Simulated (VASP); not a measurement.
# C3ClH3 in VASP: further runs

Aim: see how the results for C3ClH3 move with the level of theory and the settings. Levels: PBE+D3, PBE+D4, PBE+D3(BJ). Tasks: single point.

Everything below comes from runs of VASP 6.6.1. Logs are shortened: lines on timing, memory, paths and dates and some standing lists are left out, and cuts for length are marked.

## Step 1: The structure

The cell holds a molecule in a box, 7 atoms: a = 14.544 Å, b = 15.044 Å, c = 15.544 Å, α = 90.00°, β = 90.00°, γ = 90.00°.

## Step 2: Single point, PBE+D3

INCAR reads:

```
ALGO = Fast
EDIFF = 1E-7
ENCUT = 400
GGA = PE
ISIF = 2
ISMEAR = 0
ISYM = 0
IVDW = 11
LASPH = True
LCHARG = False
LREAL = False
LWAVE = False
NBANDS = 20
NELM = 80
PREC = Accurate
SIGMA = 0.01
```

KPOINTS reads:

```
k-points
0
Gamma
  1 1 1
```

POSCAR reads:

```
H3C3Cl                                  
1.0
   14.5438257926      0.0000000000      0.0000000000
    0.0000000000     15.0438257926      0.0000000000
    0.0000000000      0.0000000000     15.5438257926
  C               Cl              H             
     3     1     3
Selective dynamics
Direct
     0.5747489788000024    0.4197757299000031    0.5307713942999968   F   F   F
     0.5194940365829439    0.4759317160596336    0.5099616349806922   T   T   T
     0.4530978380196203    0.5425098189856398    0.4852682466343077   T   T   T
     0.5070640420755060    0.6450796838036741    0.4511122269732024   T   T   T
     0.6242294279020585    0.3705885341518627    0.5490070062565697   T   T   T
     0.4077176075263048    0.5598839423940642    0.5391682950567935   T   T   T
     0.4107684839035208    0.5199255523886261    0.4310079962448125   T   T   T
```

Potentials or basis: VASP PAW PBE potentials, release 64 (C, Cl, H).

Command:

```console
> cat potpaw_PBE.64/C/POTCAR potpaw_PBE.64/Cl/POTCAR potpaw_PBE.64/H/POTCAR > POTCAR
> mpirun -np 4 vasp_gam > vasp.out
```

OUTCAR:

```text
EDIFF = 1E-7
   ENCUT = 400
   GGA = PE
   ISIF = 2
   ISMEAR = 0
   ISYM = 0
   IVDW = 11
   LASPH = True
   LREAL = False
   NELM = 80
   PREC = Accurate
 IVDW          = 11

 ion  position               nearest neighbor table
   1  0.575  0.420  0.531-   5 1.07   2 1.21
   2  0.519  0.476  0.510-   1 1.21   3 1.44
   3  0.453  0.543  0.485-   7 1.10   6 1.10   2 1.44   4 1.81
   4  0.507  0.645  0.451-   3 1.81
   5  0.624  0.371  0.549-   1 1.07
   6  0.408  0.560  0.539-   3 1.10
   7  0.411  0.520  0.431-   3 1.10

IMPORTANT INFORMATION: All symmetrisations will be switched off!
NOSYMM: (Re-)initialisation of all symmetry stuff for point group C_1.

----------------------------------------------------------------------------------------

                                     Primitive cell

  volume of cell :    3400.9080

  direct lattice vectors                    reciprocal lattice vectors
    14.543825793  0.000000000  0.000000000     0.068757699  0.000000000  0.000000000
     0.000000000 15.043825793  0.000000000     0.000000000  0.066472453  0.000000000
     0.000000000  0.000000000 15.543825793     0.000000000  0.000000000  0.064334226

  length of vectors
    14.543825793 15.043825793 15.543825793     0.068757699  0.066472453  0.064334226

  position of ions in fractional coordinates (direct lattice)
     0.574748979  0.419775730  0.530771394
     0.519494037  0.475931716  0.509961635
     0.453097838  0.542509819  0.485268247
     0.507064042  0.645079684  0.451112227
     0.624229428  0.370588534  0.549007006
     0.407717608  0.559883942  0.539168295
     0.410768484  0.519925552  0.431007996

  ion indices of the primitive-cell ions
   primitive index   ion index
                 1           1
                 2           2
                 3           3
                 4           4
                 5           5
                 6           6
                 7           7

----------------------------------------------------------------------------------------

 KPOINTS: k-points

Automatic generation of k-mesh.
 Grid dimensions read from file:
 generate k-points for:    1    1    1

 Generating k-lattice:

[... 36 lines left out ...]
   NELM   =     80;   NELMIN=  2; NELMDL= -5     # of ELM steps
   EDIFF  = 0.1E-06   stopping-criterion for ELM
   LREAL  =      F    real-space projection
   EDIFFG = 0.1E-05   stopping-criterion for IOM
   NSW    =      0    number of steps for IOM
   IBRION =     -1    ionic relax: 0-MD 1-quasi-New 2-CG
   NFREE  =      0    steps in history (QN), initial steepest desc. (CG)
   ISIF   =      2    stress and relaxation
   ISYM   =      0    0-nonsym 1-usesym 2-fastsym
   POTIM  = 0.5000    time-step for ionic-motion
   TEBEG  =    0.0;   TEEND  =   0.0 temperature during run
   PSTRESS=    0.0 pullay stress
   NELECT =      22.0000    total number of electrons
   NUPDOWN=      -1.0000    fix difference up-down
   EMIN   =  10.00;   EMAX   =-10.00  energy-range for DOS
   EFERMI =   0.00;   METHOD = LEGACY
   ISMEAR =     0;   SIGMA  =   0.01  broadening in eV -4-tet -1-fermi 0-gaus
   EFERMI_NEDOS =   21; number of points for ismear=-14 and -15
   IALGO  =     68    algorithm
   IMIX   =      4    mixing-type and parameters
     AMIX     =   0.40;   BMIX     =  1.00
     AMIX_MAG =   1.60;   BMIX_MAG =  1.00
  volume/ion in A,a.u.               =     485.84      3278.64
  Fermi-wavevector in a.u.,A,eV,Ry     =   0.305036  0.576434  1.265979  0.093047
  Thomas-Fermi vector in A             =   1.177685
   LORBIT       =      0    0 simple, 1 ext, 2 COOP (PROOUT), +10 PAW based schemes
   GGA     = PE    functional components
   LHFCALC =     F    Hartree Fock is set to
   AEXX    =    0.0000 exact exchange contribution
   IVDW    =    11    specifies the selected vdW correction
   LEPSILON=     F    determine dielectric tensor
   LRPA    =     F    only Hartree local field effects (RPA)
 non-spin polarized calculation
 RMM-DIIS sequential band-by-band and
 Gauss-broadening in eV      SIGMA  =   0.01
  energy-cutoff  :      400.00
  volume of cell :     3400.91
 maximum number of plane-waves:     30901
 NGX is ok and might be reduce to    96
   NGX = 47   NGY = 49   NGZ = 51

 number of electron      22.0000001 magnetization

 Free energy of the ion-electron system (eV)
  ---------------------------------------------------
  ext. energy  EPLUGINS =         0.00000000
  ---------------------------------------------------
  free energy    TOTEN  =       -38.15967293 eV

  energy without entropy =      -38.15967293  energy(sigma->0) =      -38.15967293

 E-fermi :  -6.6789     XC(G=0):  -0.4314

 val. band max:       -6.7854704918   @ k =   0.0000   0.0000   0.0000
 cond. band min:      -1.5649786908   @ k =   0.0000   0.0000   0.0000
 fundamental gap:      5.2204918010
 Fermi energy:        -6.6789426267

 k-point     1 :       0.0000    0.0000    0.0000
  band No.  band energies     occupation
      1     -21.6377      2.00000
      2     -19.0551      2.00000
      3     -17.2048      2.00000
      4     -13.3851      2.00000
      5     -11.9444      2.00000
      6     -11.6413      2.00000
[... 12 lines left out ...]
     19       0.7215      0.00000
     20       0.8257      0.00000

------------------------ aborting loop because EDIFF is reached ----------------------------------------

 Edisp (eV)   -0.03647

 E8    (eV) :    -0.0253

  FORCE on cell =-STRESS in cart. coord.  units (eV):
  Direction    XX          YY          ZZ          XY          YZ          ZX
  --------------------------------------------------------------------------------------
  -------------------------------------------------------------------------------------
  Total      -0.55040    -0.53351    -0.61876    -0.08197    -0.03636     0.03105
  in kB      -0.25929    -0.25134    -0.29150    -0.03862    -0.01713     0.01463
  external pressure =       -0.27 kB  Pullay stress =        0.00 kB

 VOLUME and BASIS-vectors are now :
 -----------------------------------------------------------------------------
  energy-cutoff  :      400.00
  volume of cell :     3400.91
      direct lattice vectors                 reciprocal lattice vectors
    14.543825793  0.000000000  0.000000000     0.068757699  0.000000000  0.000000000
     0.000000000 15.043825793  0.000000000     0.000000000  0.066472453  0.000000000
     0.000000000  0.000000000 15.543825793     0.000000000  0.000000000  0.064334226

 POSITION                                       TOTAL-FORCE (eV/Angst)
 -----------------------------------------------------------------------------------
      8.35905      6.31503      8.25022         0.024458     -0.003782      0.001603
      7.55543      7.15983      7.92675         0.016396     -0.010713      0.003756
      6.58978      8.16142      7.54293        -0.010667      0.019646     -0.005319
      7.37465      9.70447      7.01201         0.003149      0.011340     -0.004134
      9.07868      5.57507      8.53367        -0.011427     -0.010145      0.003448
      5.92977      8.42280      8.38074        -0.011259      0.001265      0.012888
      5.97415      7.82167      6.69951        -0.010650     -0.007611     -0.012242
 -----------------------------------------------------------------------------------
    total drift:                                0.000165     -0.000728     -0.000221

  FREE ENERGIE OF THE ION-ELECTRON SYSTEM (eV)
  ---------------------------------------------------
  free  energy   TOTEN  =       -38.1961448783 eV

  energy  without entropy=      -38.1961448783  energy(sigma->0) =      -38.19614488
```

stdout:

```text
POSCAR found type information on POSCAR C ClH
 POSCAR found :  3 types and       7 ions
 scaLAPACK will be used
 LDA part: xc-table for (Slater+PW92), standard interpolation
 POSCAR, INCAR and KPOINTS ok, starting setup
 FFT: planning ... GRIDC
 FFT: planning ... GRID_SOFT
 FFT: planning ... GRID
 WAVECAR not read
 entering main loop
```

Wall time 47 s (4 MPI ranks of Intel Xeon 6975P-C (Granite Rapids), shared host); peak memory 0.65 GiB.

What came out:

```yaml
Free_energy: -38.1961 eV
Largest_force: 0.025 eV/Å
Gap_between_the_frontier_levels: 5.22 eV
Dispersion_energy_per_atom: -0.005 eV
```

Forces on the atoms (eV/Å):
```
C    0.024 -0.004  0.002
C    0.016 -0.011  0.004
C   -0.011  0.020 -0.005
Cl   0.003  0.011 -0.004
H   -0.011 -0.010  0.003
H   -0.011  0.001  0.013
H   -0.011 -0.008 -0.012
```

Levels at points of the mesh, in eV from the valence-band top:
| k point | band 8 | band 9 | band 10 | band 11 | band 12 | band 13 | band 14 | band 15 |
| --- | --- | --- | --- | --- | --- | --- | --- | --- |
| (0.00, 0.00, 0.00) | -0.66 | -0.58 | -0.16 | 0.00 | 5.22 | 6.22 | 6.38 | 6.85 |

Caveat: the cutoff is under 1.25 times the usual one of these potentials, so pressure, stress and relaxed cells hold a basis-set (Pulay) error; the standard files for N, O and F lose accuracy on very short bonds.

## Step 3: Single point, PBE+D4

INCAR: that of step 2 with these lines changed.

```diff
@@ -7,3 +7,3 @@
 ISYM = 0
-IVDW = 11
+IVDW = 13
 LASPH = True
```

KPOINTS is that of step 2.

POSCAR is that of step 2.

Potentials or basis: VASP PAW PBE potentials, release 64 (C, Cl, H).

Command:

```console
> cat potpaw_PBE.64/C/POTCAR potpaw_PBE.64/Cl/POTCAR potpaw_PBE.64/H/POTCAR > POTCAR
> mpirun -np 4 vasp_gam > vasp.out
```

Run time: 48 s. Hardware: 4 MPI ranks of Intel Xeon 6975P-C (Granite Rapids), shared host; peak memory 0.65 GiB.

The run converged. Its results:

```yaml
Free_energy: -38.2838 eV
Largest_force: 0.028 eV/Å
Gap_between_the_frontier_levels: 5.22 eV
Dispersion_energy_per_atom: -0.018 eV
```

Forces in eV/Å, atoms in the order of the input:
```
C    0.019  0.005 -0.002
C    0.013  0.005 -0.002
C   -0.004  0.017 -0.004
Cl  -0.010 -0.025  0.009
H   -0.014 -0.008  0.003
H   -0.002  0.005  0.004
H   -0.002  0.001 -0.007
```

Levels at points of the mesh, in eV from the valence-band top:
```csv
k point,band 8,band 9,band 10,band 11,band 12,band 13,band 14,band 15
"(0.00, 0.00, 0.00)",-0.66,-0.58,-0.16,0.00,5.22,6.22,6.38,6.85
```

Caveat: the cutoff is under 1.25 times the usual one of these potentials, so pressure, stress and relaxed cells hold a basis-set (Pulay) error; the standard files for N, O and F lose accuracy on very short bonds. As with any semilocal functional, this PBE gap is likely too small.

## Step 4: Single point, PBE+D3(BJ)

INCAR: that of step 3 with these lines changed.

```diff
@@ -2,3 +2,3 @@
 EDIFF = 1E-7
-ENCUT = 400
+ENCUT = 520
 GGA = PE
@@ -7,3 +7,3 @@
 ISYM = 0
-IVDW = 13
+IVDW = 12
 LASPH = True
```

KPOINTS is that of step 3.

POSCAR is that of step 3.

Command:

```console
> cat potpaw_PBE.64/C/POTCAR potpaw_PBE.64/Cl/POTCAR potpaw_PBE.64/H/POTCAR > POTCAR
> mpirun -np 4 vasp_gam > vasp.out
```

Wall time 72 s (4 MPI ranks of Intel Xeon 6975P-C (Granite Rapids), shared host); peak memory 0.89 GiB.

Results (log left out):

| Quantity | Value |
| --- | --- |
| Free energy | -38.2863 eV |
| Largest force | 0.058 eV/Å |
| Gap between the frontier levels | 5.22 eV |
| Dispersion energy per atom | -0.019 eV |

Forces in eV/Å, atoms in the order of the input:
```
C    0.037 -0.015  0.006
C    0.025 -0.007  0.003
C   -0.054  0.019 -0.006
Cl  -0.008 -0.019  0.006
H   -0.034  0.013 -0.006
H    0.018 -0.002 -0.022
H    0.017  0.012  0.018
```

Levels at points of the mesh, in eV from the valence-band top:
```
           k point  band 9  band 10  band 11  band 12  band 13  band 14
(0.00, 0.00, 0.00)   -0.58    -0.15     0.00     5.22     6.22     6.38
```

Caveat: the standard files for N, O and F lose accuracy on very short bonds.

## Step 5: Overview

| level | cutoff (eV) | gap on the mesh (eV) | largest force (eV/Å) |
| --- | --- | --- | --- |
| PBE+D3 | 400 | 5.22 | 0.02 |
| PBE+D4 | 400 | 5.22 | 0.03 |
| PBE+D3(BJ) | 520 | 5.22 | 0.06 |

Alike in all rows: task single point; potentials or basis VASP PAW PBE potentials, release 64 (C, Cl, H); no spin polarisation; cell as given; k mesh 1 × 1 × 1; smearing gaussian 0.01 eV.

On the cell as given the gap runs from 5.22 eV (PBE+D3(BJ)) to 5.22 eV (PBE+D3).

Caveats: the standard files for N, O and F lose accuracy on very short bonds; the cutoff is under 1.25 times the usual one of these potentials, so pressure, stress and relaxed cells hold a basis-set (Pulay) error (some runs).

Absolute energies hang on the potentials; compare differences alone.
